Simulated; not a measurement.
Run on GeI (chair-type layer): DFT, PBE, norm-conserving pseudopotentials, the program's default files, scalar-relativistic.

The layer was relaxed from a prototype, whose stability wasn't tested.

Command: `dft run input.yaml --threads 2 --pin off --max-ram 5120MiB --backend cpu --events-out ev --progress --plain --runs-dir out` It took 27 s on 2 threads of Arm Neoverse V1 (shared host), peak memory 1.1 GiB.

```yaml
crystal:
  lattice:
    - [4.3010399613, 0.0, 0.0]
    - [-2.1505199806, 3.7248098692, 0.0]
    - [0.0, 0.0, 21.8096]
  atoms:
    - { symbol: Ge, position: [0.3333333333, 0.6666666667, 0.4842334199] }
    - { symbol: Ge, position: [0.6666666667, 0.3333333333, 0.5157665801] }
    - { symbol: I, position: [0.3333333333, 0.6666666667, 0.366810865] }
    - { symbol: I, position: [0.6666666667, 0.3333333333, 0.633189135] }
kpoints:
  mp_grid: { grid: [12, 12, 1] }
scf:
  occupations: { method: fermi_dirac, width: 0.03 }
hamiltonian:
  xc: pbe
  pseudopotentials: { kind: nc }
output:
  forces: true
  stress: true
  eigenvalues: true
efield:
  axis: 3
  amplitude: 0
  dipole_correction: true
```

Output:

```
Engine: dft
Pseudopotentials: kind: nc
Pseudopotential: Ge, nc, valence charge 14, recommended cutoff 1061.244064 eV (normal), Ge.nc.paw
Pseudopotential: I, nc, valence charge 7, recommended cutoff 952.398519 eV (normal), I.nc.paw
Functional definition: PBE
  parameter kappa = 0.804
  parameter beta = 0.06672455060314922
  exchange = pbe_x(kappa = kappa, mu = beta*pi^2/3)
  correlation = pbe_c(beta = beta)
Crystal: 4 atoms, lattice volume = 349.402 Å³
Basis set: ecut = 1061.244064 eV, 27475 PW (Γ), exchange–correlation on 96×96×480 points (8 copies of the dense FFT grid, shifted against one another)
Bands: 26, of which v1, the nominal top of the filled ones, is band 21 counted from 1 (20 counted from 0)
Symmetry: 6 space group operations
k-points: 19 of 144 (time reversal used)
Non-local potential: Ge, projectors of the file, l = 0: 2, l = 1: 2, l = 2: 2
Non-local potential: I, projectors of the file, l = 0: 2, l = 1: 2, l = 2: 2, l = 3: 2
Initial density: superposition of atomic densities (neutral atoms: chi_scale 0, normalization atom)
Initial wavefunctions: pseudopotential atomic-orbital guess
Functional: x = pbe(κ = 0.804, μ = 0.2195149727645171), c = pbe(β = 0.06672455060314922)
iter 1 solved again at ethr=1.64e-3 eV; its pass at ethr=3.10e-3 eV (dr2=6.87e-1 eV) is discarded
SCF iter   1: F=—  HF=-5565.681338 eV  |F-HF|=—  |Δ(HF+E_count)|=         —  Δρ=1.29e-2  dr2=6.76e-1  ethr=1.64e-3  p=0.000 e·Å  D=1.39e-14 V/Å  ΔV_dip=-0.00 eV  dr2_dipole=1.87e-12  V_vac-E_F(+/−)=5.67/5.67 eV  ⟨swp⟩=1.0  Hψ=3521  notcnv=0
efield: sawtooth ramp at fractional position 0.9500 (placed from the atoms, in the widest stretch of the axis that holds none; the zero of the levels goes with the place), width 0.1000; the density the first Hamiltonian is built on has a dipole p = 0.000 e·Å; the dipole correction subtracts the counter field D = 1.39e-14 V/Å, which shifts the + side's vacuum level by -0.00 eV against the − side's; the planar-averaged density in the ramp window peaks in size at 2.3e-9 e/Å³
preconditioner: auto → LDOS  [insulator: Δε(μ)=0.430 eV  Ē_g=8.600 eV  σ=0.030 eV  W_gap=0.66  n_scr=54 (ndim 8)  ℏωp=9.3 eV  f_vac=0.563  D(μ)=0.35/eV (n_scr^D=2)  ε∞_Penn≈2.2  β→1.0]
SCF iter   2: F=—  HF=-5565.580144 eV  |F-HF|=—  |Δ(HF+E_count)|=   1.01e-1  Δρ=4.56e-3  dr2=1.11e-1  ethr=1.61e-3  p=-0.000 e·Å  D=-1.89e-6 V/Å  ΔV_dip=0.00 eV  dr2_dipole=1.04e-9  V_vac-E_F(+/−)=4.85/4.85 eV  ⟨swp⟩=4.5  Hψ=1112  notcnv=0
SCF iter   3: F=—  HF=-5565.546867 eV  |F-HF|=—  |Δ(HF+E_count)|=   3.33e-2  Δρ=1.49e-3  dr2=1.58e-2  ethr=2.65e-4  p=0.000 e·Å  D=1.49e-6 V/Å  ΔV_dip=-0.00 eV  dr2_dipole=1.31e-10  V_vac-E_F(+/−)=4.99/4.99 eV  ⟨swp⟩=3.0  Hψ=1177  notcnv=0  defer=11
SCF iter   4: F=—  HF=-5565.544272 eV  |F-HF|=—  |Δ(HF+E_count)|=   2.59e-3  Δρ=4.80e-4  dr2=4.53e-3  ethr=3.75e-5  p=-0.000 e·Å  D=-9.74e-7 V/Å  ΔV_dip=0.00 eV  dr2_dipole=1.66e-11  V_vac-E_F(+/−)=5.09/5.09 eV  ⟨swp⟩=3.1  Hψ=1014  notcnv=0  defer=11
SCF iter   5: F=—  HF=-5565.543351 eV  |F-HF|=—  |Δ(HF+E_count)|=   9.21e-4  Δρ=1.68e-4  dr2=2.16e-4  ethr=1.08e-5  p=-0.000 e·Å  D=-4.40e-7 V/Å  ΔV_dip=0.00 eV  dr2_dipole=5.11e-12  V_vac-E_F(+/−)=5.04/5.04 eV  ⟨swp⟩=2.0  Hψ=577  notcnv=0  defer=11
SCF iter   6: F=—  HF=-5565.543314 eV  |F-HF|=—  |Δ(HF+E_count)|=   3.66e-5  Δρ=2.97e-5  dr2=8.69e-6  ethr=5.15e-7  p=0.000 e·Å  D=1.72e-7 V/Å  ΔV_dip=-0.00 eV  dr2_dipole=1.75e-12  V_vac-E_F(+/−)=5.03/5.03 eV  ⟨swp⟩=2.9  Hψ=887  notcnv=0  defer=11
SCF iter   7: F=—  HF=-5565.543184 eV  |F-HF|=—  |Δ(HF+E_count)|=   1.31e-4  Δρ=8.08e-6  dr2=2.11e-7  ethr=2.07e-8  p=-0.000 e·Å  D=-1.03e-7 V/Å  ΔV_dip=0.00 eV  dr2_dipole=6.34e-13  V_vac-E_F(+/−)=5.03/5.03 eV  ⟨swp⟩=2.0  Hψ=613  notcnv=0  defer=11
SCF iter   8: F=-5565.543184 eV  HF=-5565.543184 eV  |F-HF|=2.07e-9  |Δ(HF+E_count)|=   6.37e-9  Δρ=1.14e-6  dr2=3.93e-9  ethr=2.38e-10  p=0.000 e·Å  D=1.50e-7 V/Å  ΔV_dip=-0.00 eV  dr2_dipole=9.86e-13  V_vac-E_F(+/−)=5.03/5.03 eV  ⟨swp⟩=11.1  Hψ=2663  notcnv=0
SCF 1 converged in 8 iterations: F = -5565.543184 eV  dr2 = 3.93e-9
SCF converged after 8 iterations
Free energy (F): -5565.543184 eV
Harris-Foulkes:  -5565.543184 eV  (|F-HF|=2.07e-9)
Internal energy: -5565.542045 eV  (E = F + TS)
E sigma→0 (E₀):  -5565.542615 eV
Entropy (-TS):   -0.001138 eV (-0.285 meV/atom)
Fermi energy:    -1.127323 eV
Dipole field:    D = -0.000001 V/Å  (p = -0.000002 e·Å, saw-weighted, corrected)
Work function:   Φ+ = 5.0295 eV   Φ− = 5.0295 eV
Levels:          The Fermi level and band energies are counted from a zero that moves with the ramp; work functions are not
--- Per-component energies (eV) ---
  E_band       = -658.873413
  E_kinetic    = 3820.201202
  E_local      = -24229.520562  (includes V_loc(G=0)·N_el)
  E_nonlocal   = -1781.021922
  E_hartree    = 11247.275109
  E_xc         = -1401.924212
  E_vxc        = -963.078708  (∫ρ·V_xc dr)
  E_efield     = 0.000000  (sawtooth field / dipole correction)
  E_vefield    = 0.000000  (∫n·V_field dr)
  E_ewald      = 6779.448338
  E_smearing   = -0.001138  (= −TS)
  E_closure    = -0.000000  (closes the sum)
  Σ components = -5565.543184   (vs F -5565.543184, Δ=0.00e0)
--- Forces (eV/Å), atoms counted from 1 ---
  atom   1  Ge    -0.00000000     0.00000000    -0.00654888
  atom   2  Ge     0.00000000    -0.00000000     0.00654803
  atom   3  I      0.00000000    -0.00000000    -0.00036472
  atom   4  I     -0.00000000     0.00000000     0.00036650
  max |Σ_I F_I| component: 9.37e-7 eV/Å
--- Stress (GPa, compression-positive) ---
        0.013990      -0.000000       0.000000
       -0.000000       0.013990      -0.000000
        0.000000      -0.000000       0.003140
  P = ⅓ Tr σ = 0.0104 GPa (0.104 kbar)
--- Band table (eV; the first three rows and the last of 19) ---
  k-point 0: bands = ["-26.1115", "-26.1115", "-26.1005", "-26.0848", "-26.0848", "-26.0493", "-25.9792", "-25.9792", "-25.9528", "-25.9528", "-14.0345", "-13.6716", "-11.5160", "-6.6747", "-3.9280", "-2.8291", "-2.8291", "-2.1324", "-2.0150", "-2.0150", "-1.1516", "-1.1516", "0.4850", "1.9647", "1.9647", "2.9139"]
  k-point 1: bands = ["-26.1149", "-26.1138", "-26.1027", "-26.0822", "-26.0806", "-26.0462", "-25.9835", "-25.9835", "-25.9502", "-25.9484", "-14.0070", "-13.6561", "-11.4670", "-6.7207", "-3.9314", "-3.4579", "-2.9194", "-2.1763", "-2.0409", "-1.9531", "-1.2085", "-0.8788", "0.5615", "1.8715", "2.1788", "2.9828"]
  k-point 2: bands = ["-26.1212", "-26.1186", "-26.1070", "-26.0767", "-26.0734", "-26.0378", "-25.9926", "-25.9916", "-25.9459", "-25.9399", "-13.9298", "-13.6137", "-11.3207", "-6.9052", "-4.2287", "-3.9453", "-3.1417", "-2.5564", "-2.2587", "-2.1151", "-1.3436", "-0.3477", "0.7419", "1.9202", "2.7381", "3.0487"]
  k-point 18: bands = ["-26.1454", "-26.1245", "-26.1245", "-26.0614", "-26.0271", "-26.0271", "-26.0185", "-25.9860", "-25.9860", "-25.8986", "-13.4645", "-13.4645", "-9.4753", "-9.4753", "-5.0926", "-4.4268", "-4.4268", "-3.3866", "-3.0840", "-3.0840", "-2.7096", "1.4313", "1.4313", "3.2734", "3.5643", "3.5643"]
```

Spin–orbit coupling is left out, which matters for the heavy atoms. The norm-conserving files are those that the library serves for this functional.
